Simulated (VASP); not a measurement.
# CaSe in VASP: work function with PBE

Aim: the work function of CaSe with PBE.

Program: VASP 6.6.1. These are calculated values, not measurements. Logs are shortened: lines on timing, memory, paths and dates and some standing lists are left out, and cuts for length are marked.

## 1. The structure

The cell holds a slab with vacuum, 8 atoms: a = 4.218 Å, b = 4.218 Å, c = 22.948 Å, α = 90.00°, β = 90.00°, γ = 90.00°.

The cell was built by a generator and needn't be a form met in nature.

## 2. Work function, PBE

INCAR

```
  PREC = Accurate
  ENCUT = 520
  EDIFF = 1E-7
  ISMEAR = 0
  SIGMA = 0.03
  LREAL = F
  LASPH = T
  NELM = 60
  ALGO = Normal
  ISIF = 2
  LWAVE = F
  LCHARG = T
  LDIPOL = T
  IDIPOL = 3
  DIPOL = 0.5 0.5 0.500
  GGA = PE
  LVHAR = T
  LVACPOTAV = T
  KPAR = 2
```

KPOINTS

```
Automatic mesh
0
Gamma
  6 6 1
```

POSCAR

```
CaSe                                    
1.0
    4.2181464700      0.0000000000      0.0000000000
    0.0000000000      4.2181464700      0.0000000000
    0.0000000000      0.0000000000     22.9480400000
  Ca              Se            
     4     4
Direct
     1.0000000000000000    0.0000000000000000    0.3092808786738142
     0.5000000000000000    0.5000000000000000    0.4332689576553929
     0.0000000000000000    0.0000000000000000    0.5667310423446072
     0.5000000000000000    0.5000000000000000    0.6907191213261860
     0.5000000000000000    0.5000000000000000    0.3025099826905956
     0.0000000000000000    0.0000000000000000    0.4359718548757633
     0.5000000000000000    0.5000000000000000    0.5640281451242368
     0.0000000000000000    0.0000000000000000    0.6974900173094045
```

Potentials or basis: VASP PAW PBE potentials, release 64 (Ca_sv, Se).

Run with:

```console
cat potpaw_PBE.64/Ca_sv/POTCAR potpaw_PBE.64/Se/POTCAR > POTCAR
mpirun -np 2 vasp_std > vasp.out
```

OUTCAR:

```text
PREC = Accurate
   ENCUT = 520
   EDIFF = 1E-7
   ISMEAR = 0
   LREAL = F
   LASPH = T
   NELM = 60
   ISIF = 2
   GGA = PE

 ion  position               nearest neighbor table
   1  0.000  0.000  0.309-   6 2.91
   2  0.500  0.500  0.433-   6 2.98   6 2.98   6 2.98   6 2.98
   3  0.000  0.000  0.567-   7 2.98   7 2.98   7 2.98   7 2.98
   4  0.500  0.500  0.691-   7 2.91
   5  0.500  0.500  0.303-
   6  0.000  0.000  0.436-   1 2.91   2 2.98   2 2.98   2 2.98   2 2.98
   7  0.500  0.500  0.564-   4 2.91   3 2.98   3 2.98   3 2.98   3 2.98
   8  0.000  0.000  0.697-

  LATTYP: Found a simple tetragonal cell.
 ALAT       =     4.2181464700
 C/A-ratio  =     5.4403136930

  Lattice vectors:

 A1 = (   4.2181464700,   0.0000000000,   0.0000000000)
 A2 = (   0.0000000000,   4.2181464700,   0.0000000000)
 A3 = (   0.0000000000,   0.0000000000,  22.9480400000)

Analysis of symmetry for initial positions (statically):
=====================================================================
 Subroutine PRICEL returns:
 Original cell was already a primitive cell.

 Routine SETGRP: Setting up the symmetry group for a
 simple tetragonal supercell.

 Subroutine GETGRP returns: Found 16 space group operations
 (whereof  8 operations were pure point group operations)
 out of a pool of 16 trial point group operations.

The static configuration has the point symmetry C_4v.
 The point group associated with its full space group is D_4h.

Analysis of symmetry for dynamics (positions and initial velocities):
=====================================================================
 Subroutine PRICEL returns:
 Original cell was already a primitive cell.

 Routine SETGRP: Setting up the symmetry group for a
 simple tetragonal supercell.

 Subroutine GETGRP returns: Found 16 space group operations
 (whereof  8 operations were pure point group operations)
 out of a pool of 16 trial point group operations.

The dynamic configuration has the point symmetry C_4v.
 The point group associated with its full space group is D_4h.

 Subroutine INISYM returns: Found 16 space group operations
 (whereof  8 operations are pure point group operations),
 and found     1 'primitive' translations

[... 97 lines left out ...]
   ISIF   =      2    stress and relaxation
   ISYM   =      2    0-nonsym 1-usesym 2-fastsym
   POTIM  = 0.5000    time-step for ionic-motion
   TEBEG  =    0.0;   TEEND  =   0.0 temperature during run
   PSTRESS=    0.0 pullay stress
   NELECT =      64.0000    total number of electrons
   NUPDOWN=      -1.0000    fix difference up-down
   EMIN   =  10.00;   EMAX   =-10.00  energy-range for DOS
   EFERMI =   0.00;   METHOD = LEGACY
   ISMEAR =     0;   SIGMA  =   0.03  broadening in eV -4-tet -1-fermi 0-gaus
   EFERMI_NEDOS =   21; number of points for ismear=-14 and -15
   IALGO  =     38    algorithm
   IMIX   =      4    mixing-type and parameters
     AMIX     =   0.40;   BMIX     =  1.00
     AMIX_MAG =   1.60;   BMIX_MAG =  1.00
  volume/ion in A,a.u.               =      51.04       344.43
  Fermi-wavevector in a.u.,A,eV,Ry     =   0.882684  1.668031 10.600718  0.779131
  Thomas-Fermi vector in A             =   2.003348
   LORBIT       =      0    0 simple, 1 ext, 2 COOP (PROOUT), +10 PAW based schemes
   GGA     = PE    functional components
   LHFCALC =     F    Hartree Fock is set to
   AEXX    =    0.0000 exact exchange contribution
   IVDW    =     0    specifies the selected vdW correction
   LEPSILON=     F    determine dielectric tensor
   LRPA    =     F    only Hartree local field effects (RPA)
 non-spin polarized calculation
 Gauss-broadening in eV      SIGMA  =   0.03
  energy-cutoff  :      520.00
  volume of cell :      408.31
 maximum number of plane-waves:     11031
 NGX is ok and might be reduce to    32
   NGX = 15   NGY = 15   NGZ = 85

 dipolmoment           0.000000      0.000000     -0.000000 electrons x Angstroem

 number of electron      63.9999990 magnetization

 dipolmoment           0.000000      0.000000      0.000000 electrons x Angstroem

 Free energy of the ion-electron system (eV)
  ---------------------------------------------------
  ext. energy  EPLUGINS =         0.00000000
  ---------------------------------------------------
  free energy    TOTEN  =       -37.13414075 eV

  energy without entropy =      -37.13414075  energy(sigma->0) =      -37.13414075

 E-fermi :  -1.0022     XC(G=0):  -5.2495

 val. band max:       -1.1452614366   @ k =   0.0000   0.0000   0.0000
 cond. band min:       1.0899356545   @ k =   0.0000   0.0000   0.0000
 fundamental gap:      2.2351970911
 Fermi energy:        -1.0021942468

 k-point     1 :       0.0000    0.0000    0.0000
  band No.  band energies     occupation
      1     -41.1788      2.00000
      2     -41.1788      2.00000
      3     -40.8985      2.00000
      4     -40.8953      2.00000
      5     -22.2722      2.00000
      6     -22.2720      2.00000
[... 399 lines left out ...]
     37       3.6432      0.00000
     38       3.7680      0.00000

------------------------ aborting loop because EDIFF is reached ----------------------------------------

  FORCE on cell =-STRESS in cart. coord.  units (eV):
  Direction    XX          YY          ZZ          XY          YZ          ZX
  --------------------------------------------------------------------------------------
  -------------------------------------------------------------------------------------
  Total       -2.1241456     -2.1241456     -0.1434879      0.0000000      0.0000000      0.0000000
  in kB       -8.3350067     -8.3350067     -0.5630372      0.0000000      0.0000000      0.0000000
  external PRESSURE =      -5.7443502 kB  Pullay stress =       0.0000000 kB

 VOLUME and BASIS-vectors are now :
 -----------------------------------------------------------------------------
  energy-cutoff  :      520.00
  volume of cell :      408.31
      direct lattice vectors                 reciprocal lattice vectors
     4.218146470  0.000000000  0.000000000     0.237070952  0.000000000  0.000000000
     0.000000000  4.218146470  0.000000000     0.000000000  0.237070952  0.000000000
     0.000000000  0.000000000 22.948040000     0.000000000  0.000000000  0.043576706

 POSITION                                       TOTAL-FORCE (eV/Angst)
 -----------------------------------------------------------------------------------
      0.00000      0.00000      7.09739         0.000000     -0.000000      0.004130
      2.10907      2.10907      9.94267         0.000000      0.000000      0.009078
      0.00000      0.00000     13.00537         0.000000     -0.000000     -0.009078
      2.10907      2.10907     15.85065        -0.000000     -0.000000     -0.004130
      2.10907      2.10907      6.94201         0.000000      0.000000      0.002767
      0.00000      0.00000     10.00470         0.000000     -0.000000      0.006910
      2.10907      2.10907     12.94334         0.000000      0.000000     -0.006910
      0.00000      0.00000     16.00603         0.000000     -0.000000     -0.002767
 -----------------------------------------------------------------------------------
    total drift:                                0.000000     -0.000000      0.000000

  FREE ENERGIE OF THE ION-ELECTRON SYSTEM (eV)
  ---------------------------------------------------
  free  energy   TOTEN  =       -37.1341407459 eV

  energy  without entropy=      -37.1341407459  energy(sigma->0) =      -37.13414075

 vacuum level on the upper side and lower side of the slab         3.675         3.675
```

Run time: 2 min. Hardware: 2 MPI ranks of Intel Xeon Platinum 8488C (Sapphire Rapids), shared host; peak memory 0.5 GiB.

Results:

```
Free energy                            : -37.1341 eV
Largest force                          : 0.009 eV/Å
Band gap on the k mesh                 : 2.24 eV, direct
Ionisation potential of the upper face : 4.82 eV
```

Forces in eV/Å, atoms in the order of the input:
```
Ca   0.000  0.000  0.004
Ca   0.000  0.000  0.009
Ca   0.000  0.000 -0.009
Ca   0.000  0.000 -0.004
Se   0.000  0.000  0.003
Se   0.000  0.000  0.007
Se   0.000  0.000 -0.007
Se   0.000  0.000 -0.003
```
